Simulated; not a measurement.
What a trial cell of ZrAlC relaxes into

All numbers below come from DFT PBE, scalar-relativistic, plane waves, PAW. Cutoff 420 eV, Γ-centred k mesh, Gaussian smearing, no spin polarisation in the final step.

The start puts ZrAlC on the sites of a reported KLiSe cell (P4/nmm, No. 129), with Al in place of K, Zr in place of Li, C in place of Se, at a guessed volume.

```
CELL_PARAMETERS angstrom
3.61668 0.00000 0.00000
0.00000 3.61668 0.00000
0.00000 0.00000 5.79774
ATOMIC_POSITIONS crystal
Zr 0.00000 0.00000 0.00000
Zr 0.50000 0.50000 0.00000
Al 0.50000 0.00000 0.64530
Al 0.00000 0.50000 0.35470
C 0.50000 0.00000 0.19960
C 0.00000 0.50000 0.80040
```

Cell and atoms relax at zero pressure; the relaxation can't lower the symmetry of the start. After a coarse first stage the cell is made exact in the group found at 0.06 Å.

The zero of energy is the elements' standard structures at the same level; no fitted shifts are applied.

Q: What does it relax into?

A: It ends in P4/mmm (No. 123). Conventional cell: a = 3.299 Å, c = 3.983 Å. Zr has 4 C at 2.33 Å; around Al lie 2 C at 1.99 Å; around C lie 2 Al at 1.99 Å and 4 Zr at 2.33 Å.

Space group P4/mmm (No. 123). a = 3.299 Å, b = 3.299 Å, c = 3.983 Å, α = 90.00°, β = 90.00°, γ = 90.00°
| atom | site | symmetry | x | y | z |
| --- | --- | --- | --- | --- | --- |
| Zr | 1a | 4/mmm | 0.0000 | 0.0000 | 0.0000 |
| Al | 1d | 4/mmm | 0.5000 | 0.5000 | 0.5000 |
| C | 1c | 4/mmm | 0.5000 | 0.5000 | 0.0000 |

Q: What are its volume, energy, density and gap?

A: The volume per atom is 14.45 Å³ and the density is 4.99 g/cm³. The energy over the elements is -0.40 eV/atom and the gap on the 14×14×12 mesh is 0 eV (a metal).

The final run used a 14×14×12 mesh on its 3-atom cell and 0.10 eV smearing. The k mesh leaves about 4 meV/atom of noise in metals. A structure relaxed within its symmetry needn't be a true minimum.

Cost: 3 runs of about 2.5 core-minutes in all, on Intel Xeon Platinum 8259CL (Skylake/Cascade Lake) (shared hosts).